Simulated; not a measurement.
# A trial form of Ge3I

These are results of DFT PBE, scalar-relativistic, plane waves, PAW, not measurements. Cutoff 420 eV, Gaussian smearing, Γ-centred meshes. Cell and atoms relax first on a coarse mesh, the cell is then made exact in the group found at 0.06 to 0.08 Å, and last on a converged mesh; the steps can't lower the symmetry of their start. No spin polarisation.

A trial structure of Ge3I was built thus: random cell by space group and Wyckoff sites (P-3m1, No. 164). Its size is a rough estimate.

```cif
data_structure
_symmetry_space_group_name_H-M 'P 1'
_symmetry_Int_Tables_number 1
_cell_length_a 4.5097
_cell_length_b 4.5097
_cell_length_c 6.3290
_cell_angle_alpha 90.000
_cell_angle_beta 90.000
_cell_angle_gamma 120.000
_cell_volume 111.47
loop_
_atom_site_label
_atom_site_type_symbol
_atom_site_fract_x
_atom_site_fract_y
_atom_site_fract_z
_atom_site_occupancy
Ge1 Ge 0.33333 0.66667 0.13901 1
Ge2 Ge 0.66667 0.33333 0.86099 1
Ge3 Ge 0.00000 0.00000 0.00000 1
I1 I 0.00000 0.00000 0.50000 1
```

Formation energies are uncorrected and refer to the elements' standard structures at the same level.

Question: Where does the relaxation end?

Answer: The symmetry stays P-3m1 (No. 164). The volume per atom shrinks by 7.4 %, from 27.9 to 25.8 Å³. The shortest distance goes from 2.75 Å (Ge–Ge) to 2.68 Å (Ge–Ge). The ratio c/a of the conventional cell changes by a factor of 1.35. Conventional cell: a = 3.979 Å, c = 7.530 Å. Around Ge on a site of symmetry 3m lie 3 Ge at 2.68 Å and 3 I at 3.31 Å; Ge on a site of symmetry -3m has 6 Ge at 2.68 Å and 2 I at 3.76 Å; I is surrounded by 6 Ge at 3.31 Å, 2 Ge at 3.76 Å and 6 I at 3.98 Å.

Space group P-3m1 (No. 164). a = 3.979 Å, b = 3.979 Å, c = 7.530 Å, α = 90.00°, β = 90.00°, γ = 120.00°
```json
{"atom": "Ge", "site": "2d", "symmetry": "3m.", "x": "0.3333", "y": "0.6667", "z": "0.1837"}
{"atom": "Ge", "site": "1a", "symmetry": "-3m.", "x": "0.0000", "y": "0.0000", "z": "0.0000"}
{"atom": "I", "site": "1b", "symmetry": "-3m.", "x": "0.0000", "y": "0.0000", "z": "0.5000"}
```

Question: How does it come out in energy, and is it a metal?

Answer: The formation energy is +0.21 eV/atom and the gap on the 12×12×6 mesh of the 4-atom cell is 0 eV (a metal).

It can't be a ground state, since the elements alone are lower.

The last run used Gaussian smearing of 0.10 eV. These runs have no spin–orbit coupling, which can matter for I. An odd number of electrons in the primitive cell allows no gap without spin; a larger cell or a magnetic state could open one. The reference form of I is held partly by dispersion forces, which this level lacks. Symmetry constrained the relaxation, so the result can be a saddle point. Another cell of the same search, in P-3m1, lies 69 meV/atom lower, so this cell isn't the stable form at this level.

Time and hardware: 3 of the runs behind this (PBE cell relaxation; inputs of 4 to 8 atoms) took 19 s to 2.7 min of wall time each, on one thread of Arm Neoverse V2. Launch command: `dft run input.yaml --threads 1 --pin off --max-ram 2560MiB --backend cpu --events-out ev --progress --plain --runs-dir out`. The hosts were shared with other jobs. The program was a development build.
